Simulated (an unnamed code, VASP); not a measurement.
One calculation of Sn3O, two programs

INCAR

```
SYSTEM = Sn3O
ALGO = Fast ; EDIFF = 1E-7
ENCUT = 520 ; GGA = PE
ISIF = 2 ; ISMEAR = 0
LASPH = .TRUE. ; LCHARG = .FALSE.
LREAL = .FALSE. ; LWAVE = .FALSE.
NBANDS = 32 ; NELM = 100
PREC = Accurate ; SIGMA = 0.1
```

KPOINTS

```
k-points
0
G
  4 4 4
  0 0 0
```

The input POSCAR:

```
Sn3O
1.0
    0.0000000000      3.6439372876      3.6439372876
    3.6439372876      0.0000000000      3.6439372876
    3.6439372876      3.6439372876      0.0000000000
Sn O
3 1
Direct
    0.5000000000      0.5000000000      0.5000000000
    0.2500000000      0.2500000000      0.2500000000
    0.7500000000      0.7500000000      0.7500000000
    0.0000000000      0.0000000000      0.0000000000
```

Input for the unnamed code:

```yaml
crystal:
  lattice:
    - [0.0, 3.6439372876, 3.6439372876]
    - [3.6439372876, 0.0, 3.6439372876]
    - [3.6439372876, 3.6439372876, 0.0]
  atoms:
    - { symbol: Sn, position: [0.5, 0.5, 0.5] }
    - { symbol: Sn, position: [0.25, 0.25, 0.25] }
    - { symbol: Sn, position: [0.75, 0.75, 0.75] }
    - { symbol: O, position: [0.0, 0.0, 0.0] }
basis:
  ecutwfc: 420
kpoints:
  mp_grid: { grid: [4, 4, 4] }
hamiltonian:
  xc: pbe
scf:
  occupations: { method: gaussian, width: 0.1 }
  lower_state_search: "off"
output:
  forces: true
  stress: true
  eigenvalues: true
```

Alike in both runs: task single point; functional PBE; k mesh 4 × 4 × 4; occupations gaussian, width 0.1 eV; no spin polarisation.

```csv
,VASP,unnamed code
version,VASP 6.6.1,unnamed code
potentials or method,"VASP PAW PBE potentials, release 64 (Sn_d, O)","scalar-relativistic, plane waves, PAW"
plane-wave cutoff (eV),520,420
valence electrons in the cell,48,48
```

```csv
,VASP,unnamed code,unnamed code less VASP
gap on the k mesh at the Fermi level (eV),none,none,-
pressure (GPa),-5.8,-5.7,+0.07
```

A gap of «none» marks a metal or a gap that the smearing closes. The functional is the same, so the differences come from potentials, cutoffs and numerics.

Caveats: the k mesh is coarse (spacing up to 0.37 Å⁻¹), so the values aren't converged.
